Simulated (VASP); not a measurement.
Input of a VASP 6.6.1 run:

Contents of INCAR:

```
SYSTEM = Cl
PREC = Accurate ; ENCUT = 450
EDIFF = 1E-6 ; ISMEAR = 0
SIGMA = 0.01 ; LREAL = .False.
LASPH = .True. ; NELM = 120
ALGO = Normal ; ISIF = 2
LWAVE = .False. ; LCHARG = .False.
METAGGA = R2SCAN ; LMIXTAU = .True.
NBANDS = 14
```

The input KPOINTS:

```
Automatic mesh
0
Gamma
  1 1 1
  0 0 0
```

The input POSCAR:

```
Cl                                      
1.0
   12.0000000000      0.0000000000      0.0000000000
    0.0000000000     12.5000000000      0.0000000000
    0.0000000000      0.0000000000     13.0000000000
  Cl            
     2
Direct
     0.4499999994456298    0.4699999998462515    0.4233195554269906
     0.4500000005543759    0.4700000001537462    0.5766804445730095
```

Potentials or basis: VASP PAW PBE potentials, release 64 (Cl).

Run with:

```console
$ cat potpaw_PBE.64/Cl/POTCAR > POTCAR
$ mpirun -np 4 vasp_std > vasp.out
```

Question: Estimate the largest force.

Answer: 0.267 eV/Å.

Question: What does it give for the gap between the frontier levels?

Answer: 3.46 eV.

Forces in eV/Å, atoms in the order of the input:
```
Cl   0.000  0.000  0.267
Cl   0.000  0.000 -0.267
```

Caveat: the PAW data sets were made with another functional, which shifts forces and pressure a little. r2SCAN opens gaps a little over a GGA but as a rule still falls short of measured ones.

Run time: the r2SCAN single point behind this (2 atoms in its input) took 6.3 min of wall time on 4 MPI ranks of Intel Xeon Platinum 8259CL (Skylake/Cascade Lake). The host was shared with other jobs, which can slow a run.
